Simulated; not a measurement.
Theory: DFT PBE, scalar-relativistic, plane waves, PAW. All cells share a 420 eV cutoff and Γ-centred k meshes spaced at most about 0.3 Å⁻¹ (about 0.25 or finer for metals, 2π included). No spin polarisation.

Temperature and zero-point effects are left out.

Question: Order these relaxed structures of InGaTe3 by energy, lowest first, with the energy over the lowest of them.
A.

```xyz
5
Lattice="6.3327 0.0000 0.0000 -3.1663 5.4843 0.0000 0.0000 0.0000 5.5295" Properties=species:S:1:pos:R:3 pbc="T T T"
In    0.0000    0.0000    0.0000
Ga    0.0000    0.0000    2.7648
Te    3.1663    0.0000    2.7648
Te   -1.5832    2.7421    2.7648
Te    1.5832    2.7421    2.7648
```

B.

```xyz
5
Lattice="5.3743 0.0000 0.0000 -2.6872 4.6543 0.0000 0.0000 0.0000 8.8693" Properties=species:S:1:pos:R:3 pbc="T T T"
In    0.0000    0.0000    4.1065
Ga    0.0000    0.0000    1.4007
Te    0.0000    3.1029    5.0829
Te    2.6872    1.5514    5.0829
Te    0.0000    0.0000    7.8738
```

C.

```xyz
5
Lattice="5.7342 0.0000 0.0000 0.0000 5.7342 0.0000 0.0000 0.0000 5.7342" Properties=species:S:1:pos:R:3 pbc="T T T"
In    0.0000    0.0000    0.0000
Ga    2.8671    2.8671    2.8671
Te    2.8671    0.0000    0.0000
Te    0.0000    2.8671    0.0000
Te    0.0000    0.0000    2.8671
```

D.

```xyz
5
Lattice="3.3525 1.9356 4.8749 -3.3525 1.9356 4.8749 0.0000 -3.8711 4.8749" Properties=species:S:1:pos:R:3 pbc="T T T"
In    0.0000    0.0000    7.3123
Ga    0.0000    0.0000    0.0000
Te    0.0000    1.9356    4.8749
Te   -1.6762   -0.9678    4.8749
Te    1.6762   -0.9678    4.8749
```

Answer: D (0 meV/atom), A (96 meV/atom), B (192 meV/atom), C (204 meV/atom). Forms: D R-3m; A P6/mmm; B P6mm; C cubic perovskite type, Pm-3m. Counting Te atoms around Ga and In (those within 1.25 times the shortest such distance or 1.15 times the sum of covalent radii; a plus sign parts nearer from farther groups; the shortest distance is added where it is long for a bond): D has In 6, Ga 6 from 3.4 Å; A has In 12 from 4.2 Å, Ga 6 from 3.2 Å; B has In 6+1, Ga 1; C has In 6, Ga 12 from 4.1 Å. All come from invented guesses. Even the lowest of the cells shown lies +0.12 eV/atom against the elements.

The k mesh leaves some 4 meV/atom of noise in the energy of each metallic cell. These runs have no spin–orbit coupling, which can matter for Te. Cells relaxed within their symmetry can be saddle points. Some structure types and database cells were kept out of the candidates from the start, so a known form may be missing.
